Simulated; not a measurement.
# ThSb (zincblende): response to moved atoms and strain

How does ThSb (zincblende) push back when it is distorted? Each run changes the relaxed cell in one way. The start comes from a prototype table, not from a measured structure.

Method: DFT PBE, scalar-relativistic, plane waves, PAW.

2 further runs of the same task are left out: 1 that didn't finish, 1 set aside as unsound or not needed.

### 1 The starting structure

The structure is cubic, space group F-43m (No. 216). Conventional cell: a = 7.083 Å, b = 7.083 Å, c = 7.083 Å, α = 90.00°, β = 90.00°, γ = 90.00°. Th (site symmetry -43m) has 4 Sb at 3.07 Å as nearest neighbours. Sb (site symmetry -43m) has 4 Th at 3.07 Å as nearest neighbours.

Coordinates:

```
CELL_PARAMETERS angstrom
0.00000 3.54156 3.54156
3.54156 0.00000 3.54156
3.54156 3.54156 0.00000
ATOMIC_POSITIONS crystal
Th 0.00000 0.00000 0.00000
Sb 0.25000 0.25000 0.25000
```

This cell comes from an earlier session at PBE: 44.421 Å³/atom at 0.00 GPa, on a 8×8×8 mesh.

The changes: atom 2 (Sb) moved 0.02 Å along y; atom 1 (Th) moved 0.05 Å along x; strain e4 = -0.01, atoms carried along; strain e1 = +0.01, atoms carried along; all atoms moved at random (σ = 0.03 Å), cell strained at random (1 %); all atoms moved at random (σ = 0.1 Å), cell strained at random (1 %).

### 2 Atom 2 (Sb) moved 0.02 Å along y

input.yaml

```yaml
crystal:
  lattice:
    - [0.0, 3.5415623784, 3.5415623784]
    - [3.5415623784, 0.0, 3.5415623784]
    - [3.5415623784, 3.5415623784, 0.0]
  atoms:
    - { symbol: Th, position: [0.0, 0.0, 0.0] }
    - { symbol: Sb, position: [0.2528236126, 0.2471763874, 0.2528236126] }
basis:
  ecutwfc: 420
  ecutrho_ratio: 4
kpoints:
  mp_grid: { grid: [8, 8, 8] }
hamiltonian:
  xc: pbe
scf:
  occupations: { method: gaussian, width: 0.05 }
output:
  forces: true
  stress: true
  eigenvalues: true
  write_density: true
  write_potential: true
  elf: true
  volumetric_format: npy
```

Command:

```bash
dft run input.yaml --threads 2 --pin off --max-ram 3072MiB --backend cpu --events-out ev --progress --plain --runs-dir out
```

Log (excerpt; [...] marks lines left out):

```text
Warning: RAYON_NUM_THREADS=2 ignored (pool sized by the plan → 2); use --threads N
[...]
Pseudopotentials: kind: paw
Pseudopotential: Th, paw, valence charge 12, recommended cutoff 420 eV (normal), Th.paw
Pseudopotential: Sb, paw, valence charge 15, recommended cutoff 420 eV (normal), Sb.paw
Functional definition: PBE
[...]
Crystal: 2 atoms, lattice volume = 88.841 Å³
Basis set: ecut = 420 eV, 1807 PW (Γ), exchange–correlation on 72×72×72 points (8 copies of the dense FFT grid, shifted against one another)
Bands: 18, of which v1, the nominal top of the filled ones, is band 14 counted from 1 (13 counted from 0)
Symmetry: 4 space group operations
Space group: Imm2 (ITA 44), of the structure as read, at distance tolerance 4.5e-5 Å
k-points: 95 of 512 (time reversal used)
[...]
SCF iter   1: F=—  HF=-19718.281716 eV  |F-HF|=—  |Δ(HF+E_count)|=         —  Δρ=5.13e-3  dr2=4.41e-2  ethr=1.77e-3  ⟨swp⟩=5.2  Hψ=7983  notcnv=0
[...]
SCF iter   7: F=-19718.273047 eV  HF=-19718.273047 eV  |F-HF|=4.14e-9  |Δ(HF+E_count)|=   1.17e-7  Δρ=6.33e-6  dr2=3.44e-8  ethr=3.70e-10  ⟨swp⟩=9.4  Hψ=12780  notcnv=0
[...]
SCF converged after 7 iterations
Free energy (F): -19718.273047 eV
[...]
E sigma→0 (E₀):  -19718.271898 eV
Entropy (-TS):   -0.002298 eV (-1.149 meV/atom)
Fermi energy:    8.405621 eV
[...]
--- Forces (eV/Å), atoms counted from 1 ---
  atom   1  Th     0.00000000     0.12078755    -0.00000000
  atom   2  Sb    -0.00000000    -0.12083896     0.00000000
[...]
--- Stress (GPa, compression-positive) ---
        0.008406      -0.000000      -0.399209
       -0.000000       0.001787       0.000000
       -0.399209       0.000000       0.008406
  P = ⅓ Tr σ = 0.0062 GPa (0.062 kbar)
--- Band table (eV; the first three rows and the last of 95) ---
  k-point 0: bands = ["-32.4542", "-20.1424", "-20.1418", "-20.1412", "-20.1107", "-20.1107", "-10.2456", "-10.2432", "-10.2410", "-1.3202", "5.6260", "5.6345", "5.6441", "8.1207", "9.2620", "9.2633", "9.2647", "9.3596"]
[...]
```

Run time: 13 s. Hardware: 2 threads of Arm Neoverse V1, shared host; peak memory 0.48 GiB.

Read off: volume 44.421 Å³/atom, pressure 0.01 GPa, no gap.

Forces on the atoms, as numbers:

```csv
atom,x (eV/Å),y (eV/Å),z (eV/Å)
Th1,0.000,0.121,0.000
Sb2,0.000,-0.121,0.000
```

The maps below are laid out on this run's own conventional cell (a, b, c = 5.009, 5.009, 7.083 Å).

Density in a lattice plane of the grid's cell (edges 5.01 and 7.08 Å, at 0.000 of the third edge), which holds Th and Sb.

Values in e/Å³, 12 rows by 8 columns:
```
 1.55  1.26  0.35  0.30  0.37  0.30  0.35  1.26
 0.41  0.29  0.34  0.98  3.76  0.98  0.34  0.29
 0.05  0.10  0.32  3.01 21.36  3.01  0.32  0.10
 0.02  0.05  0.19  0.84  3.00  0.84  0.19  0.05
 0.01  0.03  0.08  0.22  0.33  0.22  0.08  0.03
 0.01  0.02  0.03  0.07  0.10  0.07  0.03  0.02
 0.01  0.02  0.02  0.03  0.04  0.03  0.02  0.02
 0.03  0.03  0.03  0.03  0.03  0.03  0.03  0.03
 0.05  0.05  0.04  0.03  0.03  0.03  0.04  0.05
 0.41  0.23  0.07  0.04  0.03  0.04  0.07  0.23
 1.55  1.30  0.22  0.05  0.04  0.05  0.22  1.30
 0.56  1.50  0.39  0.11  0.10  0.11  0.39  1.50
```
Columns run along the first of these edges and rows up along the second, over one cell in 8 and 12 even steps from the bottom left corner. Atoms in the plane (fractional): Th at (0.00, 0.00), Sb at (0.50, 0.75).

ELF in the same plane.

Ten even steps from ' ' (0.00) to '@' (0.82):
```
..==%%%%====**######**====%%%%==
@@@@%%**==****++++++****==**%%@@
##**++==****==--::--==****==++**
....::++##++::      ::++##++::..
    --****==..      ..==****--  
  ..--####==--      --==####--..
  ..--**##**==--::--==**##**--..
    ::==**##**++++++**##**==::  
    ..::==**####%%####**==::..  
      ..::==++******++==::..    
        ..::--======--::..      
        ....::------::....      
      ....::----------::....    
      ....::--======--::....    
        ..::--==++==--::..      
..........::--======--::........
####++--....::------::....--++##
@@@@@@##--....::--::....--##@@@@
..++@@@@++..::--==--::..++@@@@++
    %%@@++::==**##**==::++@@%%  
```
Columns run along the first of these edges and rows up along the second, over one cell in 16 and 20 even steps from the bottom left corner. Atoms in the plane (fractional): Th at (0.00, 0.00), Sb at (0.50, 0.75).

Both are smooth fields of the valence electrons: close to the nuclei they are not physical.

The highest ELF values outside the cores: 0.67 beside Sb, off the lines to its neighbours, 1.5 Å from Sb.

### 3 Atom 1 (Th) moved 0.05 Å along x

input.yaml

```yaml
crystal:
  lattice:
    - [0.0, 3.5415623784, 3.5415623784]
    - [3.5415623784, 0.0, 3.5415623784]
    - [3.5415623784, 3.5415623784, 0.0]
  atoms:
    - { symbol: Th, position: [-0.0070590314, 0.0070590314, 0.0070590314] }
    - { symbol: Sb, position: [0.25, 0.25, 0.25] }
basis:
  ecutwfc: 420
  ecutrho_ratio: 4
kpoints:
  mp_grid: { grid: [8, 8, 8] }
hamiltonian:
  xc: pbe
scf:
  occupations: { method: gaussian, width: 0.05 }
output:
  forces: true
  stress: true
  eigenvalues: true
```

Command:

```bash
dft run input.yaml --threads 2 --pin off --max-ram 3072MiB --backend cpu --events-out ev --progress --plain --runs-dir out
```

Log (excerpt; [...] marks lines left out):

```text
Warning: RAYON_NUM_THREADS=2 ignored (pool sized by the plan → 2); use --threads N
[...]
[... 4 set-up lines as earlier in the session ...]
[...]
Crystal: 2 atoms, lattice volume = 88.841 Å³
Basis set: ecut = 420 eV, 1807 PW (Γ), exchange–correlation on 72×72×72 points (8 copies of the dense FFT grid, shifted against one another)
Bands: 18, of which v1, the nominal top of the filled ones, is band 14 counted from 1 (13 counted from 0)
[... 2 set-up lines as earlier in the session ...]
k-points: 95 of 512 (time reversal used)
[...]
SCF iter   1: F=—  HF=-19718.275299 eV  |F-HF|=—  |Δ(HF+E_count)|=         —  Δρ=5.11e-3  dr2=4.38e-2  ethr=1.77e-3  ⟨swp⟩=5.2  Hψ=7952  notcnv=0
[...]
SCF iter   7: F=-19718.266694 eV  HF=-19718.266694 eV  |F-HF|=2.29e-9  |Δ(HF+E_count)|=   7.75e-8  Δρ=5.48e-6  dr2=3.33e-8  ethr=3.70e-10  ⟨swp⟩=7.1  Hψ=8175  notcnv=0
[...]
SCF converged after 7 iterations
Free energy (F): -19718.266694 eV
[...]
E sigma→0 (E₀):  -19718.265617 eV
Entropy (-TS):   -0.002154 eV (-1.077 meV/atom)
Fermi energy:    8.409263 eV
[...]
--- Forces (eV/Å), atoms counted from 1 ---
  atom   1  Th    -0.30289619    -0.00000000     0.00000000
  atom   2  Sb     0.30289297     0.00000000    -0.00000000
[...]
--- Stress (GPa, compression-positive) ---
        0.010816       0.000000      -0.000000
        0.000000       0.053141       1.001315
       -0.000000       1.001315       0.053141
  P = ⅓ Tr σ = 0.0390 GPa (0.390 kbar)
--- Band table (eV; the first three rows and the last of 95) ---
  k-point 0: bands = ["-32.4529", "-20.1440", "-20.1424", "-20.1408", "-20.1114", "-20.1112", "-10.2488", "-10.2423", "-10.2371", "-1.3207", "5.6142", "5.6333", "5.6592", "8.1205", "9.2608", "9.2638", "9.2676", "9.3569"]
[...]
```

Wall time 8.9 s (2 threads of Arm Neoverse V1, shared host); peak memory 0.48 GiB.

In short: volume 44.421 Å³/atom, pressure 0.04 GPa, metallic.

Forces on the atoms, as numbers:

```csv
atom,x (eV/Å),y (eV/Å),z (eV/Å)
Th1,-0.303,0.000,0.000
Sb2,0.303,0.000,0.000
```

### 4 Strain e4 = -0.01, atoms carried along

input.yaml

```yaml
crystal:
  lattice:
    - [0.0, 3.5238545665, 3.5238545665]
    - [3.5415623784, -0.0177078119, 3.5415623784]
    - [3.5415623784, 3.5415623784, -0.0177078119]
  atoms:
    - { symbol: Th, position: [0.0, 0.0, 0.0] }
    - { symbol: Sb, position: [0.25, 0.25, 0.25] }
basis:
  ecutwfc: 420
  ecutrho_ratio: 4
kpoints:
  mp_grid: { grid: [8, 8, 8] }
hamiltonian:
  xc: pbe
scf:
  occupations: { method: gaussian, width: 0.05 }
output:
  forces: true
  stress: true
  eigenvalues: true
```

Command:

```bash
dft run input.yaml --threads 2 --pin off --max-ram 3072MiB --backend cpu --events-out ev --progress --plain --runs-dir out
```

Log (excerpt; [...] marks lines left out):

```text
Warning: RAYON_NUM_THREADS=2 ignored (pool sized by the plan → 2); use --threads N
[...]
[... 4 set-up lines as earlier in the session ...]
[...]
Crystal: 2 atoms, lattice volume = 88.839 Å³
Basis set: ecut = 420 eV, 1775 PW (Γ), exchange–correlation on 72×72×72 points (8 copies of the dense FFT grid, shifted against one another)
Bands: 18, of which v1, the nominal top of the filled ones, is band 14 counted from 1 (13 counted from 0)
[... 2 set-up lines as earlier in the session ...]
k-points: 95 of 512 (time reversal used)
[...]
SCF iter   1: F=—  HF=-19718.282035 eV  |F-HF|=—  |Δ(HF+E_count)|=         —  Δρ=5.13e-3  dr2=4.41e-2  ethr=1.77e-3  ⟨swp⟩=5.2  Hψ=7954  notcnv=0
[...]
SCF iter   7: F=-19718.273292 eV  HF=-19718.273292 eV  |F-HF|=8.76e-9  |Δ(HF+E_count)|=   1.41e-9  Δρ=3.58e-6  dr2=1.83e-8  ethr=3.70e-10  ⟨swp⟩=5.3  Hψ=6768  notcnv=0
[...]
SCF converged after 7 iterations
Free energy (F): -19718.273292 eV
[...]
E sigma→0 (E₀):  -19718.272129 eV
Entropy (-TS):   -0.002325 eV (-1.163 meV/atom)
Fermi energy:    8.405304 eV
[...]
--- Forces (eV/Å), atoms counted from 1 ---
  atom   1  Th    -0.11077785     0.00000000     0.00000000
  atom   2  Sb     0.11076442     0.00000000    -0.00000000
[...]
--- Stress (GPa, compression-positive) ---
        0.007109      -0.000000      -0.000000
       -0.000000       0.005307       0.348746
       -0.000000       0.348746       0.005307
  P = ⅓ Tr σ = 0.0059 GPa (0.059 kbar)
--- Band table (eV; the first three rows and the last of 95) ---
  k-point 0: bands = ["-32.4540", "-20.1425", "-20.1416", "-20.1408", "-20.1106", "-20.1106", "-10.2434", "-10.2431", "-10.2425", "-1.3198", "5.6214", "5.6347", "5.6488", "8.1210", "9.2579", "9.2633", "9.2693", "9.3607"]
[...]
```

Wall time 10 s (2 threads of Arm Neoverse V1, shared host); peak memory 0.48 GiB.

Result: volume 44.420 Å³/atom, pressure 0.01 GPa, a metal on this mesh.

Forces on the atoms, as numbers:

```csv
atom,x (eV/Å),y (eV/Å),z (eV/Å)
Th1,-0.111,0.000,0.000
Sb2,0.111,0.000,0.000
```

### 5 Strain e1 = +0.01, atoms carried along

Edit input.yaml of step 4 so:

```diff
@@ -2,5 +2,5 @@
   lattice:
-    - [0.0, 3.5238545665, 3.5238545665]
-    - [3.5415623784, -0.0177078119, 3.5415623784]
-    - [3.5415623784, 3.5415623784, -0.0177078119]
+    - [0.0, 3.5415623784, 3.5415623784]
+    - [3.5769780022, 0.0, 3.5415623784]
+    - [3.5769780022, 3.5415623784, 0.0]
   atoms:
```

Command:

```bash
dft run input.yaml --threads 2 --pin off --max-ram 3072MiB --backend cpu --events-out ev --progress --plain --runs-dir out
```

Log (excerpt; [...] marks lines left out):

```text
Warning: RAYON_NUM_THREADS=2 ignored (pool sized by the plan → 2); use --threads N
[...]
[... 4 set-up lines as earlier in the session ...]
[...]
Crystal: 2 atoms, lattice volume = 89.730 Å³
Basis set: ecut = 420 eV, 1807 PW (Γ), exchange–correlation on 72×72×72 points (8 copies of the dense FFT grid, shifted against one another)
Bands: 18, of which v1, the nominal top of the filled ones, is band 14 counted from 1 (13 counted from 0)
Symmetry: 8 space group operations
Space group: I-4m2 (ITA 119), of the structure as read, at distance tolerance 4.5e-5 Å
k-points: 59 of 512 (time reversal used)
[...]
SCF iter   1: F=—  HF=-19718.281575 eV  |F-HF|=—  |Δ(HF+E_count)|=         —  Δρ=5.19e-3  dr2=4.54e-2  ethr=1.77e-3  ⟨swp⟩=5.2  Hψ=4907  notcnv=0
[...]
SCF iter   7: F=-19718.272824 eV  HF=-19718.272824 eV  |F-HF|=2.45e-9  |Δ(HF+E_count)|=   1.61e-8  Δρ=2.05e-6  dr2=4.39e-9  ethr=3.70e-10  ⟨swp⟩=5.4  Hψ=3831  notcnv=0
[...]
SCF converged after 7 iterations
Free energy (F): -19718.272824 eV
[...]
E sigma→0 (E₀):  -19718.271627 eV
Entropy (-TS):   -0.002394 eV (-1.197 meV/atom)
Fermi energy:    8.297084 eV
[...]
--- Forces (eV/Å), atoms counted from 1 ---
  atom   1  Th     0.00000000     0.00000000    -0.00000000
  atom   2  Sb     0.00000000     0.00000000    -0.00000000
[...]
--- Stress (GPa, compression-positive) ---
       -0.515602       0.000000       0.000000
        0.000000      -0.427685       0.000000
        0.000000       0.000000      -0.427685
  P = ⅓ Tr σ = -0.4570 GPa (-4.570 kbar)
--- Band table (eV; the first three rows and the last of 59) ---
  k-point 0: bands = ["-32.5883", "-20.2450", "-20.2450", "-20.2445", "-20.2150", "-20.2147", "-10.3734", "-10.3718", "-10.3718", "-1.4021", "5.5351", "5.5511", "5.5511", "8.0084", "9.1283", "9.1406", "9.1406", "9.2098"]
[...]
```

Wall time 7 s (2 threads of Arm Neoverse V1, shared host); peak memory 0.44 GiB.

Read off: volume 44.865 Å³/atom, pressure -0.46 GPa, no gap.

### 6 All atoms moved at random (σ = 0.03 Å), cell strained at random (1 %)

input.yaml

```yaml
crystal:
  lattice:
    - [0.0246413231, 3.5058200845, 3.4866001035]
    - [3.5820315619, -0.0257453747, 3.5369868013]
    - [3.5630928401, 3.5372680605, -0.0068066529]
  atoms:
    - { symbol: Th, position: [-0.0018253391, 0.0009334917, 0.0015968108] }
    - { symbol: Sb, position: [0.2518253391, 0.2490665083, 0.2484031892] }
basis:
  ecutwfc: 420
  ecutrho_ratio: 4
kpoints:
  mp_grid: { grid: [8, 8, 8] }
hamiltonian:
  xc: pbe
scf:
  occupations: { method: gaussian, width: 0.05 }
output:
  forces: true
  stress: true
  eigenvalues: true
```

Command:

```bash
dft run input.yaml --threads 2 --pin off --max-ram 3072MiB --backend cpu --events-out ev --progress --plain --runs-dir out
```

Log (excerpt; [...] marks lines left out):

```text
Warning: RAYON_NUM_THREADS=2 ignored (pool sized by the plan → 2); use --threads N
[...]
[... 4 set-up lines as earlier in the session ...]
[...]
Crystal: 2 atoms, lattice volume = 88.457 Å³
Basis set: ecut = 420 eV, 1755 PW (Γ), exchange–correlation on 72×72×72 points (8 copies of the dense FFT grid, shifted against one another)
Bands: 18, of which v1, the nominal top of the filled ones, is band 14 counted from 1 (13 counted from 0)
Symmetry: 1 space group operations
Space group: P1 (ITA 1), of the structure as read, at distance tolerance 4.5e-5 Å
k-points: 260 of 512 (time reversal used)
[...]
SCF iter   1: F=—  HF=-19718.273320 eV  |F-HF|=—  |Δ(HF+E_count)|=         —  Δρ=5.08e-3  dr2=4.30e-2  ethr=1.77e-3  ⟨swp⟩=5.2  Hψ=21849  notcnv=0
[...]
SCF iter   7: F=-19718.264909 eV  HF=-19718.264909 eV  |F-HF|=2.19e-9  |Δ(HF+E_count)|=   4.26e-8  Δρ=4.38e-6  dr2=1.70e-8  ethr=3.70e-10  ⟨swp⟩=6.8  Hψ=20460  notcnv=0
[...]
SCF converged after 7 iterations
Free energy (F): -19718.264909 eV
[...]
E sigma→0 (E₀):  -19718.263783 eV
Entropy (-TS):   -0.002251 eV (-1.125 meV/atom)
Fermi energy:    8.454093 eV
[...]
--- Forces (eV/Å), atoms counted from 1 ---
  atom   1  Th    -0.29699094     0.15536899     0.07042719
  atom   2  Sb     0.29701203    -0.15537673    -0.07042722
[...]
--- Stress (GPa, compression-positive) ---
        0.198472      -0.224658      -0.483523
       -0.224658       0.262369       0.945046
       -0.483523       0.945046       0.296601
  P = ⅓ Tr σ = 0.2525 GPa (2.525 kbar)
--- Band table (eV; the first three rows and the last of 260) ---
  k-point 0: bands = ["-32.3942", "-20.1003", "-20.0967", "-20.0955", "-20.0660", "-20.0657", "-10.1886", "-10.1863", "-10.1838", "-1.2840", "5.6507", "5.6700", "5.7006", "8.1700", "9.3068", "9.3135", "9.3372", "9.3771"]
[...]
```

It took 26 s on 2 threads of Arm Neoverse V1, shared host; peak memory 0.7 GiB.

Read off: volume 44.228 Å³/atom, pressure 0.25 GPa, no gap.

Forces on the atoms, as numbers:

```csv
atom,x (eV/Å),y (eV/Å),z (eV/Å)
Th1,-0.297,0.155,0.070
Sb2,0.297,-0.155,-0.070
```

### 7 All atoms moved at random (σ = 0.1 Å), cell strained at random (1 %)

input.yaml

```yaml
crystal:
  lattice:
    - [0.008335655, 3.5517377044, 3.6269702867]
    - [3.5008793722, 0.0732387439, 3.5620671978]
    - [3.5657827771, 3.5517380203, 0.008335339]
  atoms:
    - { symbol: Th, position: [-0.0007445918, 0.0014691114, 0.0122721873] }
    - { symbol: Sb, position: [0.2507445918, 0.2485308886, 0.2377278127] }
basis:
  ecutwfc: 420
  ecutrho_ratio: 4
kpoints:
  mp_grid: { grid: [8, 8, 8] }
hamiltonian:
  xc: pbe
scf:
  occupations: { method: gaussian, width: 0.05 }
output:
  forces: true
  stress: true
  eigenvalues: true
```

Command:

```bash
dft run input.yaml --threads 2 --pin off --max-ram 3072MiB --backend cpu --events-out ev --progress --plain --runs-dir out
```

Log (excerpt; [...] marks lines left out):

```text
Warning: RAYON_NUM_THREADS=2 ignored (pool sized by the plan → 2); use --threads N
[...]
[... 4 set-up lines as earlier in the session ...]
[...]
Crystal: 2 atoms, lattice volume = 89.055 Å³
Basis set: ecut = 420 eV, 1755 PW (Γ), exchange–correlation on 72×72×72 points (8 copies of the dense FFT grid, shifted against one another)
Bands: 18, of which v1, the nominal top of the filled ones, is band 14 counted from 1 (13 counted from 0)
[... 2 set-up lines as earlier in the session ...]
k-points: 260 of 512 (time reversal used)
[...]
SCF iter   1: F=—  HF=-19718.232966 eV  |F-HF|=—  |Δ(HF+E_count)|=         —  Δρ=4.96e-3  dr2=4.07e-2  ethr=1.77e-3  ⟨swp⟩=5.2  Hψ=21877  notcnv=0
[...]
SCF iter   7: F=-19718.225383 eV  HF=-19718.225383 eV  |F-HF|=5.95e-9  |Δ(HF+E_count)|=   2.14e-8  Δρ=4.97e-6  dr2=2.23e-8  ethr=3.70e-10  ⟨swp⟩=6.8  Hψ=22111  notcnv=0
[...]
SCF converged after 7 iterations
Free energy (F): -19718.225383 eV
[...]
E sigma→0 (E₀):  -19718.224085 eV
Entropy (-TS):   -0.002595 eV (-1.297 meV/atom)
Fermi energy:    8.395309 eV
[...]
--- Forces (eV/Å), atoms counted from 1 ---
  atom   1  Th    -0.32348439    -0.64872550     0.07969081
  atom   2  Sb     0.32348480     0.64874691    -0.07970952
[...]
--- Stress (GPa, compression-positive) ---
        0.088265      -0.412001       2.141218
       -0.412001       0.116365       1.139366
        2.141218       1.139366       0.113946
  P = ⅓ Tr σ = 0.1062 GPa (1.062 kbar)
--- Band table (eV; the first three rows and the last of 260) ---
  k-point 0: bands = ["-32.4768", "-20.1737", "-20.1704", "-20.1659", "-20.1389", "-20.1388", "-10.2881", "-10.2640", "-10.2581", "-1.3420", "5.5382", "5.6370", "5.6953", "8.0922", "9.2128", "9.2334", "9.2621", "9.2648"]
[...]
```

Wall time 25 s (2 threads of Arm Neoverse V1, shared host); peak memory 0.7 GiB.

This gives: volume 44.527 Å³/atom, pressure 0.11 GPa, no gap.

Forces on the atoms, as numbers:

```csv
atom,x (eV/Å),y (eV/Å),z (eV/Å)
Th1,-0.323,-0.649,0.080
Sb2,0.323,0.649,-0.080
```

### 8 Results

| change | change of free energy (meV/atom) | largest force (eV/Å) | largest change of stress (GPa) |
| --- | --- | --- | --- |
| atom 2 (Sb) moved 0.02 Å along y | 0.60 | 0.121 | 0.40 |
| atom 1 (Th) moved 0.05 Å along x | 3.78 | 0.303 | 1.00 |
| strain e4 = -0.01, atoms carried along | 0.48 | 0.111 | 0.35 |
| strain e1 = +0.01, atoms carried along | 0.72 | 0.000 | 0.52 |
| all atoms moved at random (σ = 0.03 Å), cell strained at random (1 %) | 4.67 | 0.343 | 0.95 |
| all atoms moved at random (σ = 0.1 Å), cell strained at random (1 %) | 24.44 | 0.729 | 2.14 |

Moving atom 2 by 0.02 Å meets a restoring force of 0.121 eV/Å along the move, a force constant of about 6.0 eV/Å². Moving atom 1 by 0.05 Å meets a restoring force of 0.303 eV/Å along the move, a force constant of about 6.1 eV/Å². The strain e4 = -0.01 changes that stress component by +0.35 GPa (compression positive), a ratio of 35 GPa; that is a secant over a finite strain with the atoms carried along, not the elastic constant. The strain e1 = +0.01 changes that stress component by -0.52 GPa (compression positive), a ratio of 52 GPa; that is a secant over a finite strain with the atoms carried along, not the elastic constant. No change lowers the energy by more than 0.5 meV/atom; other distortions weren't tried. Spin–orbit coupling is left out, though the cell holds Th; in elements this heavy it can shift levels and gaps by tenths of an eV.
